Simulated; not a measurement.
AlP in the zincblende structure, relaxed with r2SCAN in a PAW code. Space group F-43m (No. 216), cubic; a = 5.479 Å in the conventional setting, 20.55 Å³ an atom. Al has 4 P at 2.37 Å; P has 4 Al at 2.37 Å.

The axes x, y and z are those of this cell:
```yaml
crystal:
  lattice:
    - [0.00000, 2.73926, 2.73926]
    - [2.73926, 0.00000, 2.73926]
    - [2.73926, 2.73926, 0.00000]
  atoms:
    - { symbol: Al, position: [0.00000, 0.00000, 0.00000] }
    - { symbol: P, position: [0.25000, 0.25000, 0.25000] }
```

Unstrained: With PBE the valence top lies at Γ and the conduction bottom at X, 1.602 eV higher; the smallest vertical gap, at Γ, is 3.221 eV. The r2SCAN gap is indirect, 1.927 eV (Γ to X), below the direct gap of 3.908 eV at Γ. The HSE06 gap is indirect, 2.285 eV (Γ to X), below the direct gap of 4.157 eV at Γ. Meshes: PBE 8×8×8, r2SCAN 8×8×8, HSE06 6×6×6. Strains are changes of length per length. After each strain the atoms were relaxed again with r2SCAN within the symmetry that the strain leaves, so tilts or polar shifts that break it weren't tested; points keep the names that they have in the unstrained zone. Calculated for a static, non-magnetic cell.

(1) For epitaxial +3.0 % in the plane normal to [111], how far does the free direction move, and what happens to the gap?

(2) For epitaxial +4.0 % in the plane normal to [111], how far does the free direction move, and what happens to the gap?

(3) Estimate what epitaxial +2.0 % in the plane normal to [111], free normal strain -1.00 % does to the gap.

(4) Estimate what epitaxial -2.0 % in the plane normal to [111], free normal strain +1.07 % does to the gap.

(5) Estimate what epitaxial +1.0 % in the plane normal to [111], free normal strain -0.50 % does to the gap.

(6) Apply epitaxial -4.0 % in the plane normal to [111], free normal strain +2.20 %. How far does the gap move, against the unstrained cell?

(7) For epitaxial -3.0 % in the plane normal to [111], how far does the free direction move, and what happens to the gap?

(8) Apply epitaxial -1.0 % in the plane normal to [111], free normal strain +0.50 %. How far does the gap move, against the unstrained cell?

(9) Order the strained cells by their HSE06 gap, smallest first.
A. epitaxial -2.0 % in the plane normal to [111]
B. epitaxial +1.0 % in the plane normal to [111]
C. epitaxial +3.0 % in the plane normal to [111]
D. epitaxial +4.0 % in the plane normal to [111]
E. epitaxial -3.0 % in the plane normal to [111]
F. epitaxial -1.0 % in the plane normal to [111]
G. epitaxial +2.0 % in the plane normal to [111]
H. epitaxial -4.0 % in the plane normal to [111]

Results:

(1) The normal strain at zero normal stress is -1.46 %, 0.49 of the in-plane strain with the sign turned. PBE: the gap goes from 1.602 to 1.433 eV (-0.169 eV); with r2SCAN the top three valence levels at Γ, degenerate before, become 1+2 from the top over 312 meV. r2SCAN: the gap goes from 1.927 to 1.737 eV (-0.190 eV). HSE06: the gap goes from 2.285 to 2.106 eV (-0.179 eV).

(2) The normal strain at zero normal stress is -1.89 %, 0.47 of the in-plane strain with the sign turned. PBE: the gap goes from 1.602 to 1.384 eV (-0.218 eV); with r2SCAN the top three valence levels at Γ, degenerate before, become 1+2 from the top over 376 meV. r2SCAN: the gap goes from 1.927 to 1.681 eV (-0.246 eV). HSE06: the gap goes from 2.285 to 2.055 eV (-0.230 eV).

(3) PBE: the gap goes from 1.602 to 1.490 eV (-0.112 eV); with r2SCAN the top three valence levels at Γ, degenerate before, become 1+2 from the top over 224 meV. r2SCAN: the gap goes from 1.927 to 1.802 eV (-0.125 eV). HSE06: the gap goes from 2.285 to 2.167 eV (-0.118 eV). The r2SCAN energy rises by 10.0 meV an atom.

(4) PBE: the gap goes from 1.602 to 1.421 eV (-0.181 eV); with r2SCAN the top three valence levels at Γ, degenerate before, become 2+1 from the top over 294 meV. r2SCAN: the gap goes from 1.927 to 1.744 eV (-0.183 eV). HSE06: the gap goes from 2.285 to 2.102 eV (-0.183 eV). The r2SCAN energy rises by 10.7 meV an atom.

(5) PBE: the gap goes from 1.602 to 1.548 eV (-0.054 eV); with r2SCAN the top three valence levels at Γ, degenerate before, become 1+2 from the top over 119 meV. r2SCAN: the gap goes from 1.927 to 1.867 eV (-0.060 eV). HSE06: the gap goes from 2.285 to 2.228 eV (-0.057 eV). The r2SCAN energy rises by 2.5 meV an atom.

(6) PBE: the gap goes from 1.602 to 1.162 eV (-0.440 eV); with r2SCAN the top three valence levels at Γ, degenerate before, become 2+1 from the top over 656 meV. r2SCAN: the gap goes from 1.927 to 1.480 eV (-0.447 eV). HSE06: the gap goes from 2.285 to 1.838 eV (-0.447 eV). The r2SCAN energy rises by 44.2 meV an atom.

(7) The normal strain at zero normal stress is +1.62 %, 0.54 of the in-plane strain with the sign turned. PBE: the gap goes from 1.602 to 1.302 eV (-0.300 eV); with r2SCAN the top three valence levels at Γ, degenerate before, become 2+1 from the top over 465 meV. r2SCAN: the gap goes from 1.927 to 1.623 eV (-0.304 eV). HSE06: the gap goes from 2.285 to 1.981 eV (-0.304 eV).

(8) PBE: the gap goes from 1.602 to 1.522 eV (-0.080 eV); with r2SCAN the top three valence levels at Γ, degenerate before, become 2+1 from the top over 135 meV. r2SCAN: the gap goes from 1.927 to 1.847 eV (-0.080 eV). HSE06: the gap goes from 2.285 to 2.205 eV (-0.080 eV). The r2SCAN energy rises by 2.7 meV an atom.

(9) H (1.84 eV), E (1.98 eV), D (2.06 eV), A (2.10 eV), C (2.11 eV), G (2.17 eV), F (2.21 eV), B (2.23 eV).

The meshes of the hybrids are coarse, so their gaps aren't converged to the digits shown.

The splittings at Γ are without spin-orbit coupling, which regroups them where it is of like size or larger.

Wall-clock times with 2 atoms in the input: PBE single point (9 runs), 0.7 to 1.3 s each on 2 threads; r2SCAN single point (9 runs), 1.4 to 2.8 s each on 2 threads; HSE06 single point (9 runs), 15 to 26 s each on one NVIDIA H100 GPU, with 2 threads. They ran on 2 threads of AMD EPYC 7R13 (Zen 3), plus one NVIDIA H100 GPU for 9 of the runs. This isn't a like-for-like benchmark. The hosts were shared, and the program was a development build.
